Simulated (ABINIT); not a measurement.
TiTe:

```xyz
2
Lattice="0.0000 3.0501 3.0501 3.0501 0.0000 3.0501 3.0501 3.0501 0.0000" Properties=species:S:1:pos:R:3 pbc="T T T"
Ti    3.0501    3.0501    3.0501
Te    0.0000    0.0000    0.0000
```

The cell comes from a database or a generator and needn't be the stable form of this composition.

- Program: ABINIT 10.8.3 (patched build)
- Task: single point
- Functional: PBE
- Potentials or basis: JTH PAW PBE v2.0
- Cutoff: 408 eV
- k mesh: 8 × 8 × 8
- Occupations: fermi-dirac, width 0.05 eV
- Spin: no spin polarisation

On this cell: pressure -10.5 GPa; largest force zero by symmetry; band gap on the k mesh none (metal or under the smearing width).

The same run follows on a disturbed copy (atoms moved at random, drawn with an rms of 0.05 Å):

```xyz
2
Lattice="0.0000 3.0501 3.0501 3.0501 0.0000 3.0501 3.0501 3.0501 0.0000" Properties=species:S:1:pos:R:3 pbc="T T T"
Ti    3.0281    3.0621    3.0404
Te    0.0193    0.0130    0.0307
```

Q: What changes?

A: The energy (extrapolated to zero smearing) moves by -0.3 meV/atom; pressure -10.5 GPa; largest force 0.013 eV/Å; band gap on the k mesh none (metal or under the smearing width).

Forces in eV/Å, atoms in the order of the input:
```
Ti  -0.009  0.000 -0.009
Te   0.009  0.000  0.009
```

Stress tensor (GPa, compression positive):
```
-10.43   0.00   0.01
  0.00 -10.52   0.00
  0.01   0.00 -10.43
```

Timing: of two timed runs behind this (PBE single point; inputs of 2 atoms), the shorter took 19 s of wall time and the longer 2.3 min, on one thread of Arm Neoverse V1. Launch command: `abinit run.abi > log 2>&1`. The hosts were shared with other jobs, which can slow a run.
